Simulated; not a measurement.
All numbers below come from DFT PBE, scalar-relativistic, plane waves, PAW. Settings: cutoff 420 eV, Γ-centred meshes spaced at most about 0.3 Å⁻¹, and about 0.25 Å⁻¹ or finer for metals (2π included), Gaussian smearing. No spin polarisation.

All energies are static (0 K, no zero-point motion).

Compare these two cells of Li₅NO, each relaxed at this level.

A.

```
CELL_PARAMETERS angstrom
3.37753 0.00000 0.00000
0.00000 3.37753 0.00000
0.00000 0.00000 4.96932
ATOMIC_POSITIONS crystal
Li 0.00000 0.50000 0.27579
Li 0.00000 0.50000 0.72421
Li 0.50000 0.00000 0.27579
Li 0.50000 0.00000 0.72421
Li 0.00000 0.00000 0.00000
N 0.50000 0.50000 0.00000
O 0.00000 0.00000 0.50000
```

B.

```
CELL_PARAMETERS angstrom
3.23714 0.00000 0.00000
0.00000 3.23714 0.00000
0.00000 0.00000 5.98473
ATOMIC_POSITIONS crystal
Li 0.50000 0.50000 0.00000
Li 0.00000 0.50000 0.70296
Li 0.50000 0.00000 0.29704
Li 0.00000 0.50000 0.29704
Li 0.50000 0.00000 0.70296
N 0.00000 0.00000 0.00000
O 0.00000 0.00000 0.50000
```

Question: Which would you expect to be lower, and how large is the difference?

Answer: A is lower, by 0.31 eV/atom. A has space group P4/mmm (No. 123), 8.1 Å³/atom and a gap of 2.28 eV on its mesh; B has space group P4/mmm (No. 123), 9.0 Å³/atom and no gap. Counting Li atoms around N and O (those within 1.25 times the shortest such distance or 1.15 times the sum of covalent radii; a plus sign parts nearer from farther groups), A has N 8+4, O 8+2 and B has N 12, O 8. The denser one is the lower, and pressure would at first widen the difference. Both come from invented guesses.

Kohn–Sham gaps at this level usually fall short of measured ones. Cells relaxed within their symmetry can be saddle points.
